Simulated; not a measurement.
Consider a crystal of Si7N in space group R-3m (No. 166), with Si on 6c, 18h and 18h; N on 6c. The guess for Si7N was proposed by analogy with related compounds.

The calculation used an electronic-structure code, DFT PBE, scalar-relativistic, plane waves, PAW. Cutoff 420 eV, Γ-centred mesh, Gaussian smearing, no spin polarisation.

The zero of energy is the elements' standard structures at the same level (N₂ as a molecule); no fitted shifts are applied.

Task: Which cell and coordinates does it relax to?

Result:

Space group R-3m:H (No. 166). a = 7.197 Å, b = 7.197 Å, c = 19.440 Å, α = 90.00°, β = 90.00°, γ = 120.00°
| atom | site | symmetry | x | y | z |
| --- | --- | --- | --- | --- | --- |
| Si | 6c | 3m | 0.6667 | 0.3333 | 0.7727 |
| Si | 18h | .m | 0.4977 | 0.5023 | 0.9393 |
| Si | 18h | .m | 0.1870 | 0.3739 | 0.7740 |
| N | 6c | 3m | 0.3333 | 0.6667 | 0.7616 |

Around Si on a site of symmetry 3m lie 4 Si at 2.28–2.36 Å; around Si on a site of symmetry m lie 4 Si at 2.28–2.38 Å; Si on a second site of symmetry m is surrounded by 1 N at 1.84 Å and 3 Si at 2.36–2.38 Å; N is surrounded by 3 Si at 1.84 Å. Another local minimum with the same sites may exist.

Task: And its energy and gap?

Result: The energy over the elements is +0.03 eV/atom. The gap on the 6×6×6 mesh of the 16-atom cell is 0 eV (a metal). It can't be a ground state, since the elements alone are lower.

The last run used Gaussian smearing of 0.10 eV. The k mesh leaves some 4 meV/atom of noise in the energy of each metallic cell. A later test with randomly moved atoms came back to the same energy, though modes that don't fit the test's cell weren't probed.

Wall-clock times with 16 atoms in the input, where recorded: PBE single point, 6.7 s; PBE cell relaxation (2 runs), 12 to 47 s each. They ran on one thread of AMD EPYC 9R45 (Zen 5). Launch command: `dft run input.yaml --threads 1 --pin off --max-ram 2560MiB --backend cpu --events-out ev --progress --plain --runs-dir out`. The times give a sense of scale, and aren't a controlled comparison. The hosts were shared, so the times are rough. The program was a development build.
